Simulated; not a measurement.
Method: DFT PBE, scalar-relativistic, plane waves, PAW. Settings: cutoff 420 eV, Γ-centred meshes spaced at most about 0.3 Å⁻¹, and about 0.25 Å⁻¹ or finer for metals (2π included), Gaussian smearing. No spin polarisation.

All energies are static (0 K, no zero-point motion).

Two forms of Sn4Bi2O were relaxed alike.

A.

```xyz
14
Lattice="3.8143 0.0000 0.0000 0.0000 3.8143 0.0000 0.0000 0.0000 25.7522" Properties=species:S:1:pos:R:3 pbc="T T T"
Sn    0.0000    1.9072    1.1871
Sn    1.9072    0.0000   24.5652
Sn    1.9072    0.0000   19.9429
Sn    0.0000    1.9072   18.0815
Sn    0.0000    1.9072   13.8719
Sn    1.9072    0.0000   11.8803
Sn    1.9072    0.0000    7.6707
Sn    0.0000    1.9072    5.8093
Bi    0.0000    1.9072   21.7415
Bi    1.9072    0.0000   15.8414
Bi    0.0000    1.9072    9.9109
Bi    1.9072    0.0000    4.0107
O     1.9072    1.9072    0.0000
O     0.0000    0.0000    0.0000
```

B.

```xyz
7
Lattice="-2.4311 2.4311 8.2397 2.4311 -2.4311 8.2397 2.4311 2.4311 -8.2397" Properties=species:S:1:pos:R:3 pbc="T T T"
Sn    0.0000    2.4311    0.0000
Sn    2.4311    0.0000    0.0000
Sn    0.0000    0.0000    2.6098
Sn    0.0000    0.0000   13.8696
Bi    0.0000    0.0000    5.8871
Bi    0.0000    0.0000   10.5922
O     0.0000    0.0000    0.0000
```

Problem. Which is lower in energy, and by how much?

Solution. A is lower, by 106 meV/atom. A has space group P4/nmm (No. 129), 26.8 Å³/atom and no gap on its mesh; B has space group I4/mmm (No. 139), 27.8 Å³/atom and no gap. Counting Bi or Sn atoms around O (for each partner element, those within 1.25 times its shortest distance or 1.15 times the sum of covalent radii, where it is the nearest in units of that sum or under 1.3; the shortest distance is added where it exceeds 1.18 times the sum of covalent radii), A has O 4 and B has O 6 from 2.4 Å. The denser one is the lower, and pressure would at first widen the difference. Both come from invented guesses.

Spin–orbit coupling, which can matter for Bi, is left out. Cells relaxed within their symmetry can be saddle points.
